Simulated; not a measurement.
Free-standing sheet of NbSeS (a trial structure of the 1T type), relaxed with PBE+D3(BJ):

```
Nb S Se
1.0
     3.39071    0.00000    0.00000
    -1.69535    2.93644    0.00000
     0.00000    0.00000   32.00000
Nb S Se
1 1 1
Cartesian
  0.0000 0.0000 16.0719
  0.0000 1.9576 17.5782
  1.6954 0.9788 14.3499
```

Computed with an electronic-structure code, DFT PBE+D3(BJ), scalar-relativistic, plane waves, PAW. Plane waves to 420 eV, a k mesh through Γ of 15×15×1 on the computed 3-atom cell and Gaussian smearing (0.10 eV); no spin polarisation. The sheet is isolated along c (Coulomb cut-off).

```yaml
Band_gap_on_the_sampled_k_points: none (metal)
Work_function: 5.29 eV (top face), 4.85 eV (bottom face)
```

Task: What does PBE+D3(BJ) with spin-orbit coupling give at the same atoms (15×15×1 mesh, 420 eV)?

Result: Band gap on the sampled k points none (metal or semimetal); work function 5.29 eV (top face), 4.85 eV (bottom face).

Wall-clock times with 3 atoms in the input: PBE+D3(BJ) cell relaxation, 1.7 min; PBE+D3(BJ) single point with spin-orbit coupling, 3.4 min. They ran on one thread (processor not recorded). This isn't a like-for-like benchmark. The program was a development build.
